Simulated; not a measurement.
Free-standing sheet of SiTe2 (a trial structure of the 1H type), relaxed with PBE+D3(BJ):

```yaml
crystal:
  lattice:
    - [3.51714, 0.00000, 0.00000]
    - [-1.75857, 3.04593, 0.00000]
    - [0.00000, 0.00000, 32.00000]
  periodic: [true, true, false]
  atoms:
    - { symbol: Si, position: [0.00000, 0.00000, 0.50000] }
    - { symbol: Te, position: [0.33333, 0.66667, 0.55975] }
    - { symbol: Te, position: [0.33333, 0.66667, 0.44025] }
```

Theory: DFT PBE+D3(BJ), scalar-relativistic, plane waves, PAW. Plane waves to 420 eV, a k mesh through Γ of 15×15×1 on the computed 3-atom cell and Gaussian smearing (0.10 eV); no spin polarisation. No periodic images along c.

| Quantity | Value |
| --- | --- |
| Band gap on the sampled k points | none (metal) |
| Work function | 4.67 eV |

**Question.** What does r2SCAN give at the same atoms (15×15×1 mesh, 500 eV)?

**Answer.** Band gap on the sampled k points none (metal or semimetal); work function 4.80 eV.

Spin-orbit coupling is left out, which matters for the bands of heavy elements.

Wall times with 3 atoms in the input: r2SCAN single point, 88 s; PBE+D3(BJ) single point, 2.2 min. They ran on one thread (processor not recorded). Each time covers all that its run computed. The program was a development build.
